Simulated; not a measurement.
Computed with an electronic-structure code, not measured. Plane-wave DFT: an element X is put into a periodic supercell of the crystal below and the atoms relax. X is one of the candidates, and is told by the neutral defect's formation energy over the elements (uncorrected), its moments where the run had spin, and its relaxed neighbours, eight at most.

```
cell
1.0
     3.9694    0.0000    0.0000
     0.0000    3.9694    0.0000
     0.0000    0.0000    3.9694
La Mg
1 1
Direct
  0.0000 0.0000 0.0000
  0.5000 0.5000 0.5000
```

host atoms in supercell: 32
functional: PBE
wave cutoff: 420 eV
k mesh: 2, 2, 2
k shift: 0, 0, 0 mesh steps
gaussian smearing: 0.05 eV
start displacement: 0.03 angstrom
electrons started on: no chosen atoms
candidate elements: Li, F, P, Se, Y, In
found formation energy: -0.878 eV
found largest move from host sites: 0.031 angstrom

```json
{"supercell vector": "A", "supercell times a (host cell vectors)": "0", "supercell times b (host cell vectors)": "2", "supercell times c (host cell vectors)": "2"}
{"supercell vector": "B", "supercell times a (host cell vectors)": "-2", "supercell times b (host cell vectors)": "2", "supercell times c (host cell vectors)": "0"}
{"supercell vector": "C", "supercell times a (host cell vectors)": "-2", "supercell times b (host cell vectors)": "0", "supercell times c (host cell vectors)": "2"}
```

| change element | change kind | change place a (host cell vectors) | change place b (host cell vectors) | change place c (host cell vectors) |
| --- | --- | --- | --- | --- |
| X | on Mg | -2.5 | 2.5 | 2.5 |

```
found neighbour element  found neighbour distance (angstrom)
                     La                                3.421
                     La                                3.421
                     La                                3.423
                     La                                3.423
                     La                                3.423
                     La                                3.423
                     La                                3.425
                     La                                3.425
```

Question: Which element is X?

Answer: In.

Caveats: one random start near the defect, so other minima are possible; the supercell is small.

Wall times: PBE cell relaxation (2 atoms), 1.3 s; PBE single point (32 atoms), 9.5 s; PBE relaxation (32 atoms), 71 s. They ran on 8 threads of Arm Neoverse V2. Launch command: `dft run input.yaml --threads 8 --pin off --max-ram 14336MiB --backend cpu --events-out ev --progress --plain --runs-dir out`. Each time covers all that its run computed. The machines were shared, and the program was a development build.
